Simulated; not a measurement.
A plane-wave DFT run (scalar-relativistic PAW potentials unless the input names others): input and command.

```yaml
crystal:
  lattice:
    - [3.3827833752, 0.0, 0.0]
    - [-1.6913916876, 2.9295763384, 0.0]
    - [0.0, 0.0, 16.3981044714]
  atoms:
    - { symbol: Pd, position: [0.0, 0.0, 0.0] }
    - { symbol: Sb, position: [0.6666666667, 0.3333333333, 0.1246837661] }
    - { symbol: Pd, position: [0.3333333333, 0.6666666667, 0.25] }
    - { symbol: Sb, position: [0.6666666667, 0.3333333333, 0.3753162339] }
    - { symbol: Pd, position: [0.0, 0.0, 0.5] }
    - { symbol: Sb, position: [0.3333333333, 0.6666666667, 0.6246837661] }
    - { symbol: Pd, position: [0.6666666667, 0.3333333333, 0.75] }
    - { symbol: Sb, position: [0.3333333333, 0.6666666667, 0.8753162339] }
basis:
  ecutwfc: 420
kpoints:
  mp_grid: { grid: [12, 12, 3] }
hamiltonian:
  xc: pbe
scf:
  occupations: { method: gaussian, width: 0.1 }
  max_iter: 5
output:
  forces: true
  eigenvalues: true
  stress: true
```

```bash
dft run input.yaml --threads 1 --pin off --max-ram 2560MiB --backend cpu --events-out ev --progress --plain --runs-dir out
```

Abridged log:
```
Basis set: ecut = 420 eV, 3199 PW (Γ), exchange–correlation on 48×48×240 points (8 copies of the dense FFT grid, shifted against one another)
Bands: 80, of which v1, the nominal top of the filled ones, is band 66 counted from 1 (65 counted from 0)
Symmetry: 24 space group operations
k-points: 38 of 432
SCF iter   1: F=—  HF=-53831.353734 eV  |F-HF|=—  |Δ(HF+E_count)|=         —  Δρ=2.04e-3  dr2=7.02e-3  ethr=1.77e-3  ⟨swp⟩=6.4  Hψ=11772  notcnv=0  defer=56
SCF iter   2: F=—  HF=-53831.355727 eV  |F-HF|=—  |Δ(HF+E_count)|=   1.99e-3  Δρ=1.19e-3  dr2=2.54e-3  ethr=5.32e-6  ⟨swp⟩=2.2  Hψ=4593  notcnv=0  defer=68
SCF iter   3: F=—  HF=-53831.356279 eV  |F-HF|=—  |Δ(HF+E_count)|=   5.52e-4  Δρ=2.36e-4  dr2=1.84e-4  ethr=1.92e-6  ⟨swp⟩=7.0  Hψ=16906  notcnv=0
SCF iter   4: F=—  HF=-53831.356261 eV  |F-HF|=—  |Δ(HF+E_count)|=   1.85e-5  Δρ=7.98e-5  dr2=3.21e-5  ethr=1.39e-7  ⟨swp⟩=3.2  Hψ=9353  notcnv=0
SCF iter   5: F=—  HF=-53831.356270 eV  |F-HF|=—  |Δ(HF+E_count)|=   9.71e-6  Δρ=2.94e-5  dr2=4.68e-6  ethr=2.43e-8  ⟨swp⟩=3.1  Hψ=7359  notcnv=0
```

Problem. Find the fault.

Solution. The fault is too few SCF iterations (scf.max_iter: not typed → 5, the first being the value of the sound run). Setting it back cures it. The log, from which this was withheld above, says: «Error: did not converge after 5 iterations: dr2 = 4.68e-6 (threshold 1.00e-7), under the density mixer `msr1`, which `scf.mixing.algorithm: auto` chose by the deck's other keys (type `scf.mixing.algorithm: msr1` to keep it); raise `scf.max_iter`, which need not help a stalled SCF, or adjust the mixing (`scf.mixing`) or, under a smearing, its width (`scf.occupations.width` …» The run stopped without converging. A reference run on usual settings, whose relaxation ended at this geometry, converged, and the end of its own relaxation has pressure 0.00 GPa, largest force 0.000 eV/Å, no gap on the mesh.

The run took 20 s on 1 thread of Arm Neoverse V1 (shared host), peak memory 0.59 GiB.